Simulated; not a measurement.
**Energy ranking of W4N structures**

These are results of DFT PBE, scalar-relativistic, plane waves, PAW, not measurements. All cells share a 420 eV cutoff and Γ-centred k meshes spaced at most about 0.3 Å⁻¹ (about 0.25 or finer for metals, 2π included). No spin polarisation.

Energies over the elements count from the elements' standard structures at the same level (N₂ as a molecule), with no fitted energy shifts.

Temperature and zero-point effects are left out. Larger cells and other orderings weren't all tried, so the list isn't exhaustive. Spin–orbit coupling, which can matter for W, is left out. A magnetic state wasn't ruled out in cells without spin, among them I4/mmm, P-4m2, Pm-3m at 14.1 Å³/atom, Im-3m, F-43m and others.

Invented guesses were relaxed alike, and ends that match in structure were merged. ΔE counts from the first row. Coordination counts W atoms around N (those within 1.25 times the shortest such distance or 1.15 times the sum of covalent radii; a plus sign parts nearer from farther groups; the shortest distance is added where it is long for a bond). The ends were matched against large subsets of the Crystallography Open Database and the Materials Project, so a missing match doesn't prove that a structure is unreported.

```tsv
#	reached from	type and space group	atoms	Å³/atom	coordination	ΔE (meV/atom)	gap on mesh (eV)	in databases
1	a relaxed cell, shaken at random and relaxed again	C2/m (No. 12)	10	13.9	N 6	0	0.00	no match
2	a relaxed cell, shaken at random and relaxed again	I4/mmm (No. 139)	5	13.9	N 6	26	0.00	no match
3	random cell	P-4m2 (No. 115)	5	14.3	N 6	109	0.00	no match
4	Co4N type (Pm-3m)	Pm-3m (No. 221)	5	14.1	N 6	127	0.00	no match
5	Hg4Pt type (Im-3m)	Im-3m (No. 229)	5	15.1	N 8	1200	0.00	no match
6	SO4 type (F-43m)	F-43m (No. 216)	5	28.6	N 4	1905	0.00	no match
7	Mn4N type (Pm-3m)	Pm-3m (No. 221)	5	21.3	N 12+8 from 3.4 Å	3387	0.00	no match
```

The lowest: Space group C2/m (No. 12), monoclinic, a = 9.337 Å, b = 4.281 Å, c = 7.724 Å, β = 115.7°. W on its first site has 2 N at 2.11–2.13 Å, 11 W at 2.82–3.13 Å, 1 W at 3.34 Å, 2 N at 3.50 Å and 1 W at 3.52 Å; around W on its second site lie 1 N at 2.14 Å and 12 W at 2.73–3.06 Å; W on its third site has 2 N at 2.15 Å and 12 W at 2.77–3.13 Å; W on its fourth site has 1 N at 2.10 Å, 12 W at 2.65–3.06 Å and 1 W at 3.52 Å; around N lie 6 W at 2.10–2.15 Å and 1 N at 2.62 Å. Its energy over the elements is +0.01 eV/atom. The formation energy is too near zero to say whether this cell lies below the elements. An observed structure of this formula, if there is one, may be missing.

```cif
data_structure
_symmetry_space_group_name_H-M 'P 1'
_symmetry_Int_Tables_number 1
_cell_length_a 5.1358
_cell_length_b 5.1358
_cell_length_c 7.7240
_cell_angle_alpha 113.241
_cell_angle_beta 113.241
_cell_angle_gamma 49.257
_cell_volume 139.06
loop_
_atom_site_label
_atom_site_type_symbol
_atom_site_fract_x
_atom_site_fract_y
_atom_site_fract_z
_atom_site_occupancy
W1 W 0.35838 0.35838 0.57687 1
W2 W 0.13760 0.13760 0.18340 1
W3 W 0.89472 0.89472 0.30291 1
W4 W 0.86240 0.86240 0.81660 1
W5 W 0.10528 0.10528 0.69709 1
W6 W 0.62276 0.62276 0.95738 1
W7 W 0.64162 0.64162 0.42313 1
W8 W 0.37724 0.37724 0.04262 1
N1 N 0.60776 0.60776 0.67875 1
N2 N 0.39224 0.39224 0.32126 1
```

The second: Space group I4/mmm (No. 139), tetragonal, a = 4.193 Å, c = 7.931 Å. Around W on a site of symmetry mmm lie 2 N at 2.10 Å and 12 W at 2.82–2.96 Å; W on a site of symmetry 4mm has 1 N at 2.09 Å and 12 W at 2.82–2.97 Å; N is surrounded by 6 W at 2.09–2.10 Å. Counting W atoms around N, the first and the second both have N 6. Shaken at random and relaxed again, row 3 came back. Shaken at random and relaxed again, row 5 falls into row 2, 1.17 eV/atom lower, so it is a saddle point or a shallow minimum. Shaken at random and relaxed again, row 7 falls into row 1, 3.39 eV/atom lower, so it is a saddle point or a shallow minimum. Cells without such a test can be saddle points.

Space group I4/mmm (No. 139). a = 4.193 Å, b = 4.193 Å, c = 7.931 Å, α = 90.00°, β = 90.00°, γ = 90.00°
| atom | site | symmetry | x | y | z |
| --- | --- | --- | --- | --- | --- |
| W | 4c | mmm. | 0.0000 | 0.5000 | 0.0000 |
| W | 4e | 4mm | 0.0000 | 0.0000 | 0.2629 |
| N | 2a | 4/mmm | 0.0000 | 0.0000 | 0.0000 |

Some structure types and database cells were kept out of the candidates from the start, so a known form may be missing.
